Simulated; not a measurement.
# Mo3Ir: the cost of one run

Computed with an electronic-structure code (DFT PBE, scalar-relativistic, plane waves, PAW, unless a step's input says otherwise).

**1. The starting structure**

The structure is trigonal, space group R-3m (No. 166). Conventional cell: a = 4.108 Å, b = 4.108 Å, c = 15.900 Å, α = 90.00°, β = 90.00°, γ = 120.00°. Mo (site symmetry 3m) is surrounded by 3 Mo at 2.57 Å and 3 Ir at 2.89 Å. Mo (site symmetry -3m) is surrounded by 6 Mo at 2.57 Å. Ir (site symmetry -3m) is surrounded by 6 Mo at 2.89 Å.

As a file:

```cif
data_structure
_symmetry_space_group_name_H-M 'R-3m:H'
_symmetry_Int_Tables_number 166
_cell_length_a 4.1081
_cell_length_b 4.1081
_cell_length_c 15.8998
_cell_angle_alpha 90.000
_cell_angle_beta 90.000
_cell_angle_gamma 120.000
_cell_volume 232.39
loop_
_atom_site_label
_atom_site_type_symbol
_atom_site_symmetry_multiplicity
_atom_site_Wyckoff_symbol
_atom_site_fract_x
_atom_site_fract_y
_atom_site_fract_z
_atom_site_occupancy
Mo1 Mo 6 c 0.66667 0.33333 0.10370 1
Mo2 Mo 3 b 0.33333 0.66667 0.16667 1
Ir1 Ir 3 a 0.00000 0.00000 0.00000 1
```

A structure generator made this guess: random cell by space group and Wyckoff sites (R-3m, No. 166). Its size is a rough estimate.

**2. Probe: one point on a coarse mesh**

input.yaml

```yaml
crystal:
  lattice:
    - [2.05407276, 1.18591946, 5.29993612]
    - [-2.05407276, 1.18591946, 5.29993612]
    - [0.0, -2.37183892, 5.29993612]
  atoms:
    - { symbol: Mo, position: [0.77036866, 0.77036866, 0.77036866] }
    - { symbol: Mo, position: [0.22963134, 0.22963134, 0.22963134] }
    - { symbol: Mo, position: [0.5, 0.5, 0.5] }
    - { symbol: Ir, position: [0.0, 0.0, 0.0] }
basis:
  ecutwfc: 420
kpoints:
  mp_grid: { grid: [6, 6, 6] }
hamiltonian:
  xc: pbe
scf:
  occupations: { method: gaussian, width: 0.1 }
  lower_state_search: "off"
output:
  forces: true
  stress: true
  eigenvalues: true
```

Launch:

```bash
dft run input.yaml --threads 1 --pin off --max-ram 2560MiB --backend cpu --events-out ev --progress --plain --runs-dir out
```

What time and memory should one allow on 1 thread of Intel Xeon Platinum 8488C (Sapphire Rapids), shared host?

About 3.1 s, with a peak of 0.43 GiB.
